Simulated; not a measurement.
## Calculated with an electronic-structure code: CoN, relaxation

The input file (plane waves):

```yaml
crystal:
  lattice:
    - [0.0, 2.17069253, 2.17069253]
    - [2.17069253, 0.0, 2.17069253]
    - [2.17069253, 2.17069253, 0.0]
  atoms:
    - { symbol: Co, position: [0.0, 0.0, 0.0], spin: 4.0 }
    - { symbol: "N", position: [0.25, 0.25, 0.25] }
kpoints:
  mp_grid: { grid: [9, 9, 9], shift: [0, 0, 0] }
magnetization:
  spin_polarized: true
scf:
  occupations: { method: fermi_dirac, width: 0.0149 }
  lower_state_search: "off"
hamiltonian:
  pseudopotentials: { kind: paw }
  xc: r2scan
  hubbard:
    projectors: all-electron-ortho-atomic
    sites: [{ species: Co, l: d, u_eff: 5.87 }]
basis:
  ecutwfc: 500
  fft_grid_basis: typed
relax:
  max_steps: 80
  cell: { p_target: 0.0 }
  f_tol: 0.03
output:
  forces: true
  stress: true
  eigenvalues: true
  bader: true
  populations: true
  elf: true
  write_potential: true
  volumetric_format: npy
  dos:
    e_range: [-12, 8]
    de: 0.05
    projected: { site_lists: { Co: [Co], "N": ["N"] } }
  write_density: true
checkpoint:
  read: saved_state
```

Launch command:

```bash
dft run input.yaml --threads 2 --pin off --max-ram 4096MiB --backend cpu --events-out ev --progress --plain --runs-dir out
```

Origin of the cell: a known structure type with other elements, at an estimated volume, so it need not be a known compound.

The saved state is a converged single point of the same cell, with its larger moments on Co1 up, N2 down.

Steps («new basis» is an SCF on plane waves selected anew at the same cell):

```tsv
step	ΔF (meV/atom)	max force component (eV/Å)	P (GPa)	volume (Å³)	SCF iterations	step was
1	0.0	0.000	26.77	20.46	10	accepted
2	-79.7	0.000	13.75	21.75	9	accepted
3	-117.1	0.000	2.71	23.30	9	accepted
4	-118.9	0.000	0.30	23.72	8	accepted
5	-118.9	0.000	0.00	23.77	6	accepted
6	-121.2	0.000	0.12	23.77	11	new basis
7	-121.1	0.000	0.00	23.79	6	accepted
8	-121.2	0.000	0.00	23.79	7	new basis
```

The starting structure.

Space group F-43m (No. 216); the run's cell has a = 3.070 Å, b = 3.070 Å, c = 3.070 Å, α = 60.00°, β = 60.00°, γ = 60.00°. Shortest distances: Co–N 1.88 Å, Co–Co 3.07 Å, N–N 3.07 Å.

The relaxed structure.

Space group F-43m (No. 216); the run's cell has a = 3.228 Å, b = 3.228 Å, c = 3.228 Å, α = 60.00°, β = 60.00°, γ = 60.00°. Shortest distances: Co–N 1.98 Å, Co–Co 3.23 Å, N–N 3.23 Å.

```
CELL_PARAMETERS angstrom
0.00000 2.28277 2.28277
2.28277 0.00000 2.28277
2.28277 2.28277 0.00000
ATOMIC_POSITIONS crystal
Co 0.00000 0.00000 0.00000
N 0.25000 0.25000 0.25000
```

* Free energy lowered by: 121.2 meV/atom
* Volume change: 16.30 %
* Final pressure: 0.00 GPa
* Relaxation steps listed: 8
* Site moments at the end (small spheres, which read low): Co1 +2.3, N2 -0.5 μB
* Total moment: 2.00 μB

Caveats: the magnetic state was chosen at the start cell and may not be the lowest after relaxing; the relaxation held the start's symmetry, so the end may be a saddle point.

Time: 40 s on 2 threads of Intel(R) Xeon(R) 6975P-C (Granite Rapids), with other jobs on the host, peak memory 0.54 GiB, from a saved density.
